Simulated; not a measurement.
SnS$_{2}$: from a first guess to the relaxed fluorite type

First guess:

```xyz
3
Lattice="0.0000 2.8665 2.8665 2.8665 0.0000 2.8665 2.8665 2.8665 0.0000" Properties=species:S:1:pos:R:3 pbc="T T T"
Sn    0.0000    0.0000    0.0000
S     1.4333    1.4333    1.4333
S     4.2998    4.2998    4.2998
```

These are results of an electronic-structure code, DFT, PBE, PAW with the program's default frozen-core files, scalar-relativistic, not measurements.

Cell and atoms relax within the symmetry of the start on a 10×10×10 k mesh with 0.05 eV Fermi–Dirac smearing.

The start is built from a prototype, known or not as a phase of this compound; the cutoff is 420 eV.

Spin–orbit coupling is left out, though it moves levels of the heavy atoms by tenths of an eV or more.

(1) What is the pressure of the first guess?

(2) What does it relax to?

(3) How much energy does the relaxation release?

Results:

(1) 53.7 GPa.

(2) a = 6.497 Å, b = 6.497 Å, c = 6.497 Å, α = 90.00°, β = 90.00°, γ = 90.00° (conventional cell), 22.85 Å³ per atom:
```xyz
3
Lattice="0.0000 3.2483 3.2483 3.2483 0.0000 3.2483 3.2483 3.2483 0.0000" Properties=species:S:1:pos:R:3 pbc="T T T"
Sn    0.0000    0.0000    0.0000
S     1.6242    1.6242    1.6242
S     4.8725    4.8725    4.8725
```

(3) 849 meV/atom.

Cost: the run behind this (3 atoms in its input) took 20 s (wall time) on one thread (processor not recorded). Command: `dft run input.yaml --threads 1 --pin off --max-ram 3072MiB --backend cpu --events-out ev --progress --plain --runs-dir out`. The program was a development build.
